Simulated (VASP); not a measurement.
# KTaO₃: transport in the constant relaxation-time approximation

KTaO₃, Pm-3m (no. 221), 5 atoms in the cell. PBE, Boltzmann transport, constant relaxation time; PAW potentials Ta_pv, K_sv, O (PBE set).

Dense mesh (KPOINTS_ELPH): 38 × 38 × 38.

## Input

INCAR:
```
PREC = Accurate ; ENCUT = 640
EDIFF = 1E-8 ; LREAL = F
LASPH = T ; LWAVE = F
LCHARG = F ; ALGO = Normal
NELM = 100 ; ISMEAR = 0
SIGMA = 0.01 ; EFERMI = MIDGAP
GGA = PE ; ELPH_MODE = TRANSPORT
ELPH_SCATTERING_APPROX = CRTA ; TRANSPORT_RELAXATION_TIME = 1E-14
ELPH_ISMEAR = -24 ; ELPH_SELFEN_TEMPS = 100 200 300 400 500
ELPH_SELFEN_CARRIER_DEN = -1e19 -1e18 -1e16 1e16 1e18 1e19 ; TRANSPORT_NEDOS = 5001
ELPH_FERMI_NEDOS = 5001 ; KPAR = 4
ELPH_NBANDS = 35
```

KPOINTS:
```
Automatic mesh
0
Gamma
  9 9 9
  0 0 0
```

KPOINTS_ELPH:
```
Automatic mesh
0
Gamma
  38 38 38
  0 0 0
```

POSCAR:
```
KTaO3
1.0
    3.9883000000      0.0000000000      0.0000000000
    0.0000000000      3.9883000000      0.0000000000
    0.0000000000      0.0000000000      3.9883000000
Ta K O
1 1 3
Direct
    0.0000000000      0.0000000000      0.0000000000
    0.5000000000      0.5000000000      0.5000000000
    0.0000000000      0.0000000000      0.5000000000
    0.0000000000      0.5000000000      0.0000000000
    0.5000000000      0.0000000000      0.0000000000
```

Commands:
```
cat potpaw_PBE.64/Ta_pv/POTCAR potpaw_PBE.64/K_sv/POTCAR potpaw_PBE.64/O/POTCAR > POTCAR
mpirun -np 4 vasp_std > vasp.out
```

## Result

- Electron mobility at 300 K (cm^2/(V s)): 48
- Hole mobility at 300 K (cm^2/(V s)): 9
- Electrons less holes for that mobility (10^18 cm^-3): 0.01
- Holes less electrons for that mobility (10^18 cm^-3): 0.01
- Seebeck coefficient under electron doping at 300 K (uV/K): -949
- Seebeck coefficient under hole doping at 300 K (uV/K): 1145

Transport by carrier density, chemical potential or approximation:

| approximation | T (K) | electrons less holes (cm^-3) | conductivity (S/m) | mobility (cm^2/(V s)) | Seebeck (uV/K) |
|---|---|---|---|---|---|
| CRTA | 300 | -1.00e+19 | 1.44e+03 | 9 | 552.1 |
| CRTA | 300 | -1.00e+18 | 144 | 9 | 750.4 |
| CRTA | 300 | -1.00e+16 | 1.45 | 9.02 | 1144.9 |
| CRTA | 300 | 1.00e+16 | 7.66 | 47.8 | -949.0 |
| CRTA | 300 | 1.00e+18 | 765 | 47.8 | -552.8 |
| CRTA | 300 | 1.00e+19 | 7.6e+03 | 47.4 | -356.3 |

Limits: Conductivity, mobility and heat conductivity scale with the typed relaxation time, here the same at all temperatures, so the change of scattering with temperature is missing; runs without spin-orbit coupling miss its shifts and splittings of the bands, which are large with heavy elements; mobilities and Seebeck coefficients hold at a net 1e+16 electrons or 1e+16 holes per cm3, the lowest densities typed.

VASP 6.6.1 took 455 s on 4 cores (Intel Xeon 6975P-C (Granite Rapids)), a shared host.
